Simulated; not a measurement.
Input and output of a single-point calculation on MoSTe (Janus 2H monolayer) (a PAW code, PBE+SOC). The cell was relaxed beforehand with r2SCAN.

Input (YAML):
```yaml
crystal:
  lattice:
    - [3.3675647876, 0.0, 0.0]
    - [-1.6837823938, 2.916396655, 0.0]
    - [0.0, 0.0, 31.0533502432]
  atoms:
    - { symbol: Mo, position: [0.3333333333, 0.6666666667, 0.294325042] }
    - { symbol: S, position: [0.6666666667, 0.3333333333, 0.3414879611] }
    - { symbol: Te, position: [0.6666666667, 0.3333333333, 0.2336583998] }
  periodic: [true, true, false]
kpoints:
  mp_grid: { grid: [12, 12, 1] }
  band_path:
    path: [[0.0, 0.0, 0.0], [0.5, 0.0, 0.0], [0.3333333333, 0.3333333333, 0.0]]
    npoints: 1
hamiltonian:
  xc: pbe
scf:
  occupations: { method: fermi_dirac, width: 0.02 }
  n_extra_bands: 8
magnetization:
  noncollinear: true
  spin_orbit: true
output:
  forces: true
  stress: true
  eigenvalues: true
```

Q: Predict the output.

A: Output, abridged:
```
Functional definition: PBE
Crystal: 3 atoms, lattice volume = 304.980 Å³
Basis set: ecut = 420 eV, 5995 PW (Γ)
Bands: 44, of which v1, the nominal top of the filled ones, is band 36 counted from 1 (35 counted from 0)
Symmetry: 6 space group operations + 6 with time reversal
Magnetic group: BNS 156.50 (UNI 1280)
k-points: 19 of 144 (time reversal used)
SCF converged after 11 iterations
Free energy (F): -12843.449047 eV
Fermi energy:    -4.621274 eV
--- Per-component energies (eV) ---
  E_band       = -974.528972
  E_kinetic    = 729.546887
  E_local      = -76263.957991
  E_nonlocal   = -138.477531
  E_hartree    = 37824.417787
  E_xc         = -405.367765
  E_vxc        = -421.187944
  E_paw        = -8468.158793
  E_vpaw       = -529.290716
  E_ewald      = 33878.548490
--- Forces (eV/Å), atoms counted from 1 ---
  atom   1  Mo      0.00000      0.00000      0.13161
  atom   2  S       0.00000      0.00000      0.13867
  atom   3  Te      0.00000      0.00000    -0.27030
--- 2D stress c σ (N/m, compression-positive) ---
        0.445192       0.000000       0.000000
        0.000000       0.445192       0.000000
        0.000000       0.000000       0.000000
  P = ½ c Tr σ = 0.4452 N/m
--- Band table (eV; the first three rows and the last of 19) ---
  k-point 0: bands = […, -7.6452, -7.6452, -6.3016, -6.3016, -6.1567, -6.1567, -5.0977, -5.0977, -2.7044 (-2.7044°), -2.7044 (-2.7044°), -2.6524 (-2.6524°), -2.6524 (-2.6524°), -1.9840, -1.9840, …]
  k-point 1: bands = […, -7.6266, -7.4868, -6.5063, -6.3466, -6.2528, -6.2434, -5.1542, -5.1230, -2.8406, -2.7889, -2.6294, -2.6037 (-2.6037°), -2.3831 (-2.3831°), -2.3582 (-2.3581°), …]
  k-point 2: bands = […, -7.7971, -7.5806, -6.8885, -6.5646, -6.4338, -6.3807, -5.3863, -5.3495, -3.3123, -3.2930, -2.8348, -2.7862, -2.6983, -2.6502, …]
  k-point 18: bands = […, -8.6497, -8.6154, -8.3507, -8.1999, -7.2236, -7.2068, -5.6150, -5.4257, -4.1543, -4.1272, -3.0054, -3.0023, -2.4310, -2.2922, …]
```
Iteration counts and the last digits belong to this one run.

The rows of the band table are 0: (0, 0, 0) = Γ, 1: (0, 0.083, 0), 2: (0, 1/6, 0), 18: (1/3, 1/3, 0) = K.

bands.tsv, columns around the gap (it counts bands from 0):
```tsv
# k_distance	band_26	band_27	band_28	band_29	band_30	band_31	band_32	band_33	band_34	band_35	band_36	band_37	band_38	band_39	band_40	band_41	band_42	band_43
# fermi_ev = -4.621274
# [0, 0, 0] at k_distance = 0.000000
# [0.5, 0, 0] at k_distance = 1.077217
# [0.3333333333, 0.3333333333, 0] at k_distance = 1.699149
# levels_relative_to = fermi_ev
0.000	-3.333	-3.333	-3.024	-3.024	-1.680	-1.680	-1.535	-1.535	-0.476	-0.476	1.917	1.917	1.969	1.969	2.637	2.637	3.261	3.261
1.077	-4.353	-4.353	-3.642	-3.642	-2.579	-2.579	-1.328	-1.328	-1.213	-1.213	1.009	1.009	1.213	1.213	2.567	2.567	3.218	3.218
1.699	-4.783	-4.689	-4.028	-3.994	-3.729	-3.579	-2.602	-2.586	-0.994	-0.804	0.467	0.494	1.616	1.619	2.190	2.329	3.528	3.598
```
In order the rows are Γ, M, K.

The PBE+SOC gap is indirect, 0.94 eV (Γ to K), below the direct gap of 1.27 eV at K. Edges are sought over the mesh and the listed points. The mean in-plane stress at these positions is +0.45 N/m, compression counted positive. The largest force is 0.27 eV/Å.

Values at 0 K without nuclear motion; no magnetic order is allowed, and the phase may be a hypothetical one.

One of the runs behind this, the PBE band structure (3 atoms in its input), took 7.4 s on 2 threads (processor not recorded). Command: `dft run input.yaml --threads 2 --pin off --max-ram 18432MiB --backend cpu --events-out ev --progress --plain --runs-dir out`. The program was a development build.
